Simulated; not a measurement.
# Bi chain started as a zigzag: one chain at several levels of theory

Aim: how far do the period, the moment and the conductance of the Bi chain started as a zigzag depend on the functional, the datasets and spin-orbit coupling, and at what cost?

Calculated with an electronic-structure code; DFT PBE, plane waves, PAW; relaxation of a chain's period, in the first sound run; inputs show where later runs differ.

Most raw output is cut from this account.

## 1. The structure

The cell holds 2 atoms: 2 Bi. Cell: a = 9.000 Å, b = 7.500 Å, c = 4.966 Å, α = 90.0°, β = 90.0°, γ = 90.0°. Vacuum lies along a and b. The structure's axis is c.

## 2. Relaxing the period, level PBE, cutoff 420 eV

Band widths follow the bond lengths, so the chain is relaxed first. The atoms and the third cell vector are free; the box across stays fixed as vacuum. Moments are seeded so that a magnetic state can form if it lies lower. A Fermi-Dirac smearing is set since the result may be a metal. The pressure printed is a third of the stress's trace over the whole box, vacuum included; only the stress along the axis is relaxed.

input.yaml

```yaml
crystal:
  lattice:
    - [9.0, 0.0, 0.0]
    - [0.0, 7.5, 0.0]
    - [0.0, 0.0, 4.9656972622]
  atoms:
    - { symbol: Bi, position: [0.426658109, 0.5, 0.0], spin: 0.5 }
    - { symbol: Bi, position: [0.573341891, 0.5, 0.5], spin: 0.5 }
magnetization:
  spin_polarized: true
kpoints:
  mp_grid: { grid: [1, 1, 17] }
scf:
  occupations: { method: fermi_dirac, width: 0.05 }
hamiltonian:
  xc: pbe
relax:
  cell: { fix: [a, b, alpha, beta, gamma] }
  max_steps: 60
```

Run with:

```console
dft run input.yaml --threads 4 --pin off --max-ram 8192MiB --backend cpu --events-out ev --progress --plain --runs-dir out
```

Wall time 18 s (4 threads of Arm Neoverse V2, shared host); peak memory 0.61 GiB.

The steps of the relaxation:

| step | energy less that of the first step (eV) | largest force component (eV/Å) | pressure (GPa) | volume (Å³) |
| --- | --- | --- | --- | --- |
| 1 | 0.0000 | 1.2174 | 0.66 | 335.18 |
| 2 | -0.3923 | 0.4746 | -0.49 | 333.94 |
| 3 | -0.4017 | 1.4195 | -1.33 | 320.75 |
| 4 | -0.6087 | 0.4719 | -0.82 | 318.13 |
| 5 | -0.7676 | 0.5376 | -0.63 | 301.38 |
| 6 | -0.8526 | 0.3787 | 0.21 | 285.04 |
| 7 | -0.8619 | 0.0730 | 0.03 | 280.78 |
| 8 | -0.8626 | 0.0019 | 0.05 | 282.03 |
| 9* | -0.8610 | 0.0012 | 0.05 | 282.03 |

Relaxation steps marked * repeat the geometry before them on a plane-wave basis chosen anew for their cell, so energy and pressure can jump there.

The run keeps the 8 symmetry operations that it works with, so distortions that break them were not tested.

| cell as run | before | after | change |
| --- | --- | --- | --- |
| c (Å) | 4.966 | 4.178 | -15.9 % |

The atoms that moved most (Å, along periodic axes as changes of fractional coordinates times the final cell, across vacuum about the mean position):

| atom | dx | dy | dz | length |
| --- | --- | --- | --- | --- |
| Bi1 | -0.346 | 0.000 | 0.000 | 0.346 |
| Bi2 | 0.346 | 0.000 | 0.000 | 0.346 |

The relaxed structure:

```cif
data_structure
_symmetry_space_group_name_H-M 'P 1'
_symmetry_Int_Tables_number 1
_cell_length_a 9.0000
_cell_length_b 7.5000
_cell_length_c 4.1783
_cell_angle_alpha 90.000
_cell_angle_beta 90.000
_cell_angle_gamma 90.000
_cell_volume 282.03
loop_
_atom_site_label
_atom_site_type_symbol
_atom_site_fract_x
_atom_site_fract_y
_atom_site_fract_z
_atom_site_occupancy
Bi1 Bi 0.38826 0.50000 0.00000 1
Bi2 Bi 0.61174 0.50000 0.50000 1
```

This step gave:

- energy at zero smearing: -24791.8950 eV
- cell length along the wire: 4.178 Å

The cell's length comes to 4.178 Å with no moment. That is -16 % against the start, more than a small adjustment.

The cell shrank by 15.9 % in its periodic edges. First to last step the energy falls by 0.861 eV, across changes of basis; the largest move, 0.35 Å, is that of Bi1 and 1 other atom alike.

## 3. Bands of the perfect wire, level PBE, k-mesh 1×1×20

This step: DFT PBE, plane waves, PAW; channels and complex bands of a perfect chain.

At the relaxed period the Bloch states of the perfect chain are found at each energy: those that move forward count the open channels, and those that decay describe how a disturbance dies away inside the wire itself. An energy step of 0.035 eV is under the 0.039 eV that the program asks for its thermal average at 300 K.

input.yaml

```yaml
crystal:
  lattice:
    - [9.0, 0.0, 0.0]
    - [0.0, 7.5, 0.0]
    - [0.0, 0.0, 4.1782704724]
  atoms:
    - { symbol: Bi, position: [0.388258275, 0.5, 0.0] }
    - { symbol: Bi, position: [0.611741725, 0.5, 0.5] }
kpoints:
  mp_grid: { grid: [1, 1, 20] }
  band_path: { path: ["Γ", Z], npoints: 60 }
scf:
  occupations: { method: fermi_dirac, width: 0.05 }
hamiltonian:
  xc: pbe
output:
  transmission:
    e_range: [-2, 2]
    de: 0.035
    kmesh: [1, 1]
    reduced_basis: true
    leads: [[0, 0]]
  dos: { projected: true, e_range: [-6, 4] }
  write_potential: true
  write_density: true
  volumetric_format: npy
  elf: true
```

Elapsed: 34 s, on 4 threads; peak memory 0.78 GiB.

Numbers from this step:

```
energy at zero smearing                                  : -24791.8915 eV
channels at the energy nearest the Fermi level, one spin : 1
conductance of the lead as this run defines it           : 1.000 G₀
band gap                                                 : 0 eV
```

Table of open channels of the lead, one spin by energy, zero at the Fermi level:

energy (eV), open channels of the lead, one spin and a bar:
```
   -2.000       2.00 ####################
   -1.895       2.00 ####################
   -1.790       2.00 ####################
   -1.685       3.00 ##############################
   -1.615       3.00 ##############################
   -1.510       3.00 ##############################
   -1.405       3.00 ##############################
   -1.300       3.00 ##############################
   -1.195       3.00 ##############################
   -1.090       3.00 ##############################
   -0.985       3.00 ##############################
   -0.915       2.00 ####################
   -0.810       2.00 ####################
   -0.705       2.00 ####################
   -0.600       2.00 ####################
   -0.495       1.00 ##########
   -0.390       1.00 ##########
   -0.285       1.00 ##########
   -0.215       1.00 ##########
   -0.110       1.00 ##########
   -0.005       1.00 ##########
    0.100       1.00 ##########
    0.205       1.00 ##########
    0.310       1.00 ##########
    0.415       1.00 ##########
    0.485       1.00 ##########
    0.590       1.00 ##########
    0.695       1.00 ##########
    0.800       1.00 ##########
    0.905       1.00 ##########
    1.010       1.00 ##########
    1.115       1.00 ##########
    1.185       0.00 
    1.290       0.00 
    1.395       0.00 
    1.500       0.00 
    1.605       0.00 
    1.710       1.00 ##########
    1.815       1.00 ##########
    1.885       3.00 ##############################
```

The slowest values at each energy, most degenerate partners merged, listed up to 1.5 1/Å. Table of Im kz of the slowest decaying states by energy, zero at the Fermi level:

| energy (eV) | decay 1 (Å⁻¹) | decay 2 (Å⁻¹) | decay 3 (Å⁻¹) | decay 4 (Å⁻¹) |
| --- | --- | --- | --- | --- |
| -2.000 | 0.277 | 0.618 | 1.06 | 1.18 |
| -1.790 | 0.135 | 0.573 | 1.03 | 1.16 |
| -1.615 | 0.531 | 1.01 | 1.14 | 1.26 |
| -1.405 | 0.470 | 0.983 | 1.11 | 1.24 |
| -1.195 | 0.388 | 0.956 | 1.09 | 1.22 |
| -0.985 | 0.208 | 0.926 | 1.06 | 1.19 |
| -0.810 | 0.220 | 0.901 | 1.04 | 1.17 |
| -0.600 | 0.266 | 0.869 | 1.01 | 1.15 |
| -0.390 | 0.0695 | 0.285 | 0.834 | 0.982 |
| -0.215 | 0.0907 | 0.293 | 0.804 | 0.958 |
| -0.005 | 0.106 | 0.296 | 0.765 | 0.929 |
| 0.205 | 0.114 | 0.292 | 0.721 | 0.898 |
| 0.415 | 0.118 | 0.285 | 0.672 | 0.866 |
| 0.590 | 0.118 | 0.275 | 0.625 | 0.839 |
| 0.800 | 0.114 | 0.260 | 0.557 | 0.805 |
| 1.010 | 0.106 | 0.239 | 0.457 | 0.769 |
| 1.185 | 0.0953 | 0.184 | 0.218 | 0.738 |
| 1.395 | 0.0752 | 0.185 | 0.326 | 0.699 |
| 1.605 | 0.0365 | 0.139 | 0.369 | 0.657 |
| 1.815 | 0.0556 | 0.393 | 0.613 | 0.848 |

The electronic bands at the labelled points (eV, zero at the Fermi level):

| point | band 13 | band 14 | band 15 | band 16 | band 17 | band 18 | band 19 |
| --- | --- | --- | --- | --- | --- | --- | --- |
| Γ | -1.72 | -0.96 | -0.58 | 1.18 | 1.66 | 2.98 | 3.76 |
| halfway | -2.31 | -1.24 | -1.16 | 1.03 | 1.94 | 3.74 | 3.79 |
| Z | -2.37 | -2.37 | 0.00 | 0.00 | 2.62 | 2.62 | 5.31 |

Electrostatic potential energy in the ca plane at fractional y = 0.500, with atoms of Bi within 0.2 Å of it. With pseudopotentials it is smooth inside the atoms' cores, unlike the true potential.

Ten even steps from '_' (-94 eV) to '@' (3 eV), each cell a mean:
```
@@@@@@@@@@@@@@@@@@@@@@@@@@@@
@@@@@@@@@@@@@@@@@@@@@@@@@@@@
@@@@@@@@@@@@@@@@@@@@@@@@@@@@
@@@@@@@@@@@@@@@@@@@@@@@@@@@@
@@@@@@@@@@@@@@@@@@@@@@@@@@@@
@@@@@@@@@@@@@@@@@@@@@@@@@@@@
@@@@@@@@@@%%####%%%%@@@@@@@@
@@@@@@@@%%++--::==**%%@@@@@@
@@@@@@%%**::______--##@@@@@@
@@@@@@%%**::______--##@@@@@@
@@@@@@@@##++::::--**%%@@@@@@
%%%%@@@@%%%%##**##%%@@@@%%%%
==++##%%@@@@@@@@@@@@@@%%**++
__..==##@@@@@@@@@@@@%%##--__
____--##@@@@@@@@@@@@%%**..__
__..++##@@@@@@@@@@@@%%##--..
++**%%@@@@@@@@@@@@@@@@%%##**
%%%%@@@@@@@@@@@@@@@@@@@@@@%%
@@@@@@@@@@@@@@@@@@@@@@@@@@@@
@@@@@@@@@@@@@@@@@@@@@@@@@@@@
@@@@@@@@@@@@@@@@@@@@@@@@@@@@
@@@@@@@@@@@@@@@@@@@@@@@@@@@@
@@@@@@@@@@@@@@@@@@@@@@@@@@@@
@@@@@@@@@@@@@@@@@@@@@@@@@@@@
```
Columns run along c (4.2 Å; values clipped at the 3rd and 97th percentile), rows up along a (9.0 Å). Atoms in or near the plane, at fractional coordinates: Bi at (0.00, 0.39), Bi at (0.50, 0.61).

Valence density in the ca plane at fractional y = 0.500, with atoms of Bi within 0.2 Å of it. It is the smooth field of the valence electrons, not physical close to the nuclei.

Values in e/Å³, 24 rows by 14 columns, each cell a mean:
```
0.0 0.0 0.0 0.0 0.0 0.0 0.0 0.0 0.0 0.0 0.0 0.0 0.0 0.0
0.0 0.0 0.0 0.0 0.0 0.0 0.0 0.0 0.0 0.0 0.0 0.0 0.0 0.0
0.0 0.0 0.0 0.0 0.0 0.0 0.0 0.0 0.0 0.0 0.0 0.0 0.0 0.0
0.0 0.0 0.0 0.0 0.0 0.0 0.0 0.0 0.0 0.0 0.0 0.0 0.0 0.0
0.0 0.0 0.0 0.0 0.0 0.1 0.1 0.1 0.1 0.1 0.0 0.0 0.0 0.0
0.0 0.0 0.0 0.1 0.1 0.2 0.2 0.3 0.2 0.2 0.1 0.1 0.0 0.0
0.0 0.0 0.1 0.1 0.3 0.5 0.9 1.0 0.7 0.5 0.2 0.1 0.0 0.0
0.0 0.1 0.1 0.3 0.7 1.7 3.4 3.8 2.8 1.4 0.5 0.2 0.1 0.0
0.1 0.1 0.2 0.4 1.4 3.8 6.4 7.1 5.5 3.1 0.8 0.3 0.1 0.1
0.1 0.1 0.2 0.4 1.4 3.8 6.6 7.3 5.7 3.1 0.8 0.3 0.2 0.1
0.2 0.2 0.3 0.4 0.8 2.0 3.8 4.3 3.1 1.6 0.6 0.3 0.2 0.2
0.6 0.5 0.4 0.4 0.5 0.6 1.0 1.1 0.9 0.6 0.4 0.4 0.4 0.5
2.6 1.9 0.9 0.5 0.3 0.3 0.3 0.3 0.3 0.3 0.4 0.6 1.3 2.2
6.1 4.9 2.2 0.8 0.3 0.2 0.1 0.1 0.2 0.2 0.4 1.0 3.3 5.4
7.7 6.2 3.0 1.0 0.3 0.2 0.1 0.1 0.1 0.2 0.5 1.3 4.4 6.7
5.6 4.5 2.0 0.7 0.2 0.1 0.1 0.0 0.1 0.1 0.4 0.9 3.1 4.9
1.9 1.5 0.7 0.3 0.1 0.1 0.0 0.0 0.0 0.1 0.2 0.4 1.0 1.6
0.4 0.4 0.2 0.1 0.1 0.0 0.0 0.0 0.0 0.0 0.1 0.2 0.3 0.4
0.1 0.1 0.1 0.1 0.0 0.0 0.0 0.0 0.0 0.0 0.0 0.1 0.1 0.1
0.0 0.0 0.0 0.0 0.0 0.0 0.0 0.0 0.0 0.0 0.0 0.0 0.0 0.0
0.0 0.0 0.0 0.0 0.0 0.0 0.0 0.0 0.0 0.0 0.0 0.0 0.0 0.0
0.0 0.0 0.0 0.0 0.0 0.0 0.0 0.0 0.0 0.0 0.0 0.0 0.0 0.0
0.0 0.0 0.0 0.0 0.0 0.0 0.0 0.0 0.0 0.0 0.0 0.0 0.0 0.0
0.0 0.0 0.0 0.0 0.0 0.0 0.0 0.0 0.0 0.0 0.0 0.0 0.0 0.0
```
Columns run along c (4.2 Å), rows up along a (9.0 Å). Atoms in or near the plane, at fractional coordinates: Bi at (0.00, 0.39), Bi at (0.50, 0.61).

ELF in the ca plane at fractional y = 0.500, with atoms of Bi within 0.2 Å of it. It is the smooth field of the valence electrons, not physical close to the nuclei.

Ten even steps from '0' (0.00) to '9' (0.69), each cell a mean:
```
00000000000000
00001122210000
00013455542100
00136788875300
00368999997510
01479999998720
01588777788731
02577643567741
13566411146642
34555312146553
45665533455665
55676555557755
45567654566655
12556644565542
31465532356631
13666411256652
66777410257776
88897300148988
99985200137999
99863100025789
76542000002467
43210000001233
10000000000000
00000000000000
```
Columns run along c (4.2 Å), rows up along a (9.0 Å). Atoms in or near the plane, at fractional coordinates: Bi at (0.00, 0.39), Bi at (0.50, 0.61).

By hand: the program gives 1.1479 × 10^14 S/m² over the cell's cross-section of 67.50 Å² = 6.750 × 10^-19 m², so one cell conducts 7.748 × 10^-5 S. Divided by G0 = 2e²/h = 7.748 × 10^-5 S this is 1.00 G0, a resistance of 12.9 kΩ.

At the computed energy nearest the Fermi level there are 1 channel a spin, and the thermal average gives 1.00 G₀.

## 4. The relaxed wire

This step: DFT RPBE, plane waves, PAW; relaxation of a chain's period.

The relaxation is repeated under another functional. RPBE strengthens the exchange enhancement and tends to longer, weaker bonds than PBE.

input.yaml

```yaml
crystal:
  lattice:
    - [9.0, 0.0, 0.0]
    - [0.0, 7.5, 0.0]
    - [0.0, 0.0, 4.9656972622]
  atoms:
    - { symbol: Bi, position: [0.426658109, 0.5, 0.0], spin: 0.5 }
    - { symbol: Bi, position: [0.573341891, 0.5, 0.5], spin: 0.5 }
magnetization:
  spin_polarized: true
kpoints:
  mp_grid: { grid: [1, 1, 17] }
scf:
  occupations: { method: fermi_dirac, width: 0.05 }
hamiltonian:
  xc: rpbe
relax:
  cell: { fix: [a, b, alpha, beta, gamma] }
  max_steps: 60
```

Run time: 19 s. Hardware: 4 threads; peak memory 0.62 GiB.

Step by step:

| step | energy less that of the first step (eV) | largest force component (eV/Å) | pressure (GPa) | volume (Å³) |
| --- | --- | --- | --- | --- |
| 1 | 0.0000 | 1.3883 | 0.81 | 335.18 |
| 2 | -0.4460 | 0.5829 | -0.39 | 335.24 |
| 3 | -0.4690 | 1.3045 | -1.22 | 322.92 |
| 4 | -0.6498 | 0.4248 | -0.75 | 320.40 |
| 5 | -0.7966 | 0.4980 | -0.57 | 303.64 |
| 6 | -0.8706 | 0.3463 | 0.22 | 287.31 |
| 7 | -0.8778 | 0.0490 | 0.05 | 284.33 |
| 8 | -0.8782 | 0.0014 | 0.05 | 285.47 |
| 9* | -0.8767 | 0.0007 | 0.05 | 285.47 |

Relaxation steps marked * repeat the geometry before them on a plane-wave basis chosen anew for their cell, so energy and pressure can jump there.

Forces are held to the 8 operations that the run works with; a distortion that breaks them can't arise in this run.

| cell as run | before | after | change |
| --- | --- | --- | --- |
| c (Å) | 4.966 | 4.229 | -14.8 % |

The atoms that moved most (Å, along periodic axes as changes of fractional coordinates times the final cell, across vacuum about the mean position):

| atom | dx | dy | dz | length |
| --- | --- | --- | --- | --- |
| Bi1 | -0.348 | 0.000 | 0.000 | 0.348 |
| Bi2 | 0.348 | 0.000 | 0.000 | 0.348 |

The relaxed structure:

```
Bi
1.0
     9.00000    0.00000    0.00000
     0.00000    7.50000    0.00000
     0.00000    0.00000    4.22923
Bi
2
Direct
  0.38804 0.50000 0.00000
  0.61196 0.50000 0.50000
```

The cell's length comes to 4.229 Å, +1.2 % against the first run, with no moment. That is -15 % against the start, more than a small adjustment.

## 5. Bands of the perfect wire, level RPBE, k-mesh 1×1×19

This step: DFT RPBE, plane waves, PAW; channels and complex bands of a perfect chain.

The channels are counted again under RPBE, at the period that it gave.

input.yaml

```yaml
crystal:
  lattice:
    - [9.0, 0.0, 0.0]
    - [0.0, 7.5, 0.0]
    - [0.0, 0.0, 4.2292279219]
  atoms:
    - { symbol: Bi, position: [0.388035644, 0.5, 0.0] }
    - { symbol: Bi, position: [0.611964356, 0.5, 0.5] }
kpoints:
  mp_grid: { grid: [1, 1, 19] }
  band_path: { path: ["Γ", Z], npoints: 60 }
scf:
  occupations: { method: fermi_dirac, width: 0.05 }
hamiltonian:
  xc: rpbe
output:
  transmission:
    e_range: [-2, 2]
    de: 0.035
    kmesh: [1, 1]
    reduced_basis: true
    leads: [[0, 0]]
  dos: { projected: true, e_range: [-6, 4] }
```

The job ended after 35 s (4 threads; peak memory 0.8 GiB).

At the computed energy nearest the Fermi level there are 1 channel a spin, and the thermal average gives 1.00 G₀.

## 6. Relaxation of atoms and period

This step: DFT PBEsol, plane waves, PAW; relaxation of a chain's period.

The relaxation is repeated under another functional. PBEsol weakens PBE's gradient terms and usually lands between LDA and PBE.

input.yaml

```yaml
crystal:
  lattice:
    - [9.0, 0.0, 0.0]
    - [0.0, 7.5, 0.0]
    - [0.0, 0.0, 4.9656972622]
  atoms:
    - { symbol: Bi, position: [0.426658109, 0.5, 0.0], spin: 0.5 }
    - { symbol: Bi, position: [0.573341891, 0.5, 0.5], spin: 0.5 }
magnetization:
  spin_polarized: true
kpoints:
  mp_grid: { grid: [1, 1, 17] }
scf:
  occupations: { method: fermi_dirac, width: 0.05 }
hamiltonian:
  xc: pbesol
relax:
  cell: { fix: [a, b, alpha, beta, gamma] }
  max_steps: 60
```

Wall time 19 s (4 threads); peak memory 0.62 GiB.

The steps of the relaxation:

| step | energy less that of the first step (eV) | largest force component (eV/Å) | pressure (GPa) | volume (Å³) |
| --- | --- | --- | --- | --- |
| 1 | 0.0000 | 0.9450 | 0.39 | 335.18 |
| 2 | -0.3536 | 0.3150 | -0.63 | 329.98 |
| 3 | -0.3343 | 1.6458 | -1.49 | 315.04 |
| 4 | -0.4871 | 0.0155 | -0.73 | 321.87 |
| 5 | -0.5998 | 0.1437 | -0.69 | 313.49 |
| 6 | -0.7369 | 0.1726 | -0.53 | 300.92 |
| 7 | -0.8438 | 0.0922 | -0.17 | 284.16 |
| 8 | -0.8554 | 0.0036 | 0.03 | 277.90 |
| 9 | -0.8555 | 0.0016 | 0.04 | 277.32 |
| 10* | -0.8541 | 0.0007 | 0.04 | 277.32 |

Relaxation steps marked * repeat the geometry before them on a plane-wave basis chosen anew for their cell, so energy and pressure can jump there. Relaxation step 3 was tried and not accepted.

The run keeps the 8 symmetry operations that it works with, so distortions that break them were not tested.

| cell as run | before | after | change |
| --- | --- | --- | --- |
| c (Å) | 4.966 | 4.108 | -17.3 % |

The atoms that moved most (Å, along periodic axes as changes of fractional coordinates times the final cell, across vacuum about the mean position):

| atom | dx | dy | dz | length |
| --- | --- | --- | --- | --- |
| Bi1 | -0.339 | 0.000 | 0.000 | 0.339 |
| Bi2 | 0.339 | 0.000 | 0.000 | 0.339 |

Final coordinates:

```
Bi
1.0
     9.00000    0.00000    0.00000
     0.00000    7.50000    0.00000
     0.00000    0.00000    4.10845
Bi
2
Direct
  0.38904 0.50000 0.00000
  0.61096 0.50000 0.50000
```

The cell's length comes to 4.108 Å, -1.7 % against the first run, with no moment. That is -17 % against the start, more than a small adjustment.

The cell shrank by 17.3 % in its periodic edges. First to last step the energy falls by 0.854 eV, across changes of basis; the largest move, 0.34 Å, is that of Bi1 and 1 other atom alike.

## 7. The wire at its relaxed period, level PBEsol, k-mesh 1×1×20

This step: DFT PBEsol, plane waves, PAW; channels and complex bands of a perfect chain.

The channels are counted again under PBEsol, at the period that it gave.

input.yaml

```yaml
crystal:
  lattice:
    - [9.0, 0.0, 0.0]
    - [0.0, 7.5, 0.0]
    - [0.0, 0.0, 4.1084451788]
  atoms:
    - { symbol: Bi, position: [0.38904243, 0.5, 0.0] }
    - { symbol: Bi, position: [0.61095757, 0.5, 0.5] }
kpoints:
  mp_grid: { grid: [1, 1, 20] }
  band_path: { path: ["Γ", Z], npoints: 60 }
scf:
  occupations: { method: fermi_dirac, width: 0.05 }
hamiltonian:
  xc: pbesol
output:
  transmission:
    e_range: [-2, 2]
    de: 0.035
    kmesh: [1, 1]
    reduced_basis: true
    leads: [[0, 0]]
  dos: { projected: true, e_range: [-6, 4] }
```

It took 35 s on 4 threads; peak memory 0.81 GiB.

Table of open channels of the lead, one spin by energy, zero at the Fermi level:

| energy (eV) | open channels of the lead, one spin |
| --- | --- |
| -2.00 | 2 |
| -1.90 | 2 |
| -1.79 | 3 |
| -1.69 | 3 |
| -1.58 | 3 |
| -1.48 | 3 |
| -1.37 | 3 |
| -1.23 | 3 |
| -1.12 | 3 |
| -1.02 | 3 |
| -0.92 | 2 |
| -0.81 | 2 |
| -0.70 | 2 |
| -0.60 | 2 |
| -0.49 | 1 |
| -0.39 | 1 |
| -0.28 | 1 |
| -0.18 | 1 |
| -0.07 | 1 |
| -0.01 | 1 |
| 0.07 | 1 |
| 0.17 | 1 |
| 0.28 | 1 |
| 0.38 | 1 |
| 0.48 | 1 |
| 0.59 | 1 |
| 0.69 | 1 |
| 0.80 | 1 |
| 0.91 | 1 |
| 1.01 | 1 |
| 1.11 | 1 |
| 1.22 | 0 |
| 1.36 | 0 |
| 1.47 | 0 |
| 1.57 | 0 |
| 1.68 | 0 |
| 1.78 | 1 |
| 1.89 | 3 |
| 1.99 | 3 |

At the computed energy nearest the Fermi level there are 1 channel a spin, and the thermal average gives 1.00 G₀.

(Continued in part 2 of 2.)

[Logs are printed without paths, hosts, clocks, repeated set-up lines and the standing remarks that a program may print on its own settings, such as how far it seeks lower states.]

[Hosts, paths, dates, database ids (printed as entryN), source tags and the programs' standing remarks are cut or masked in the printed files.]
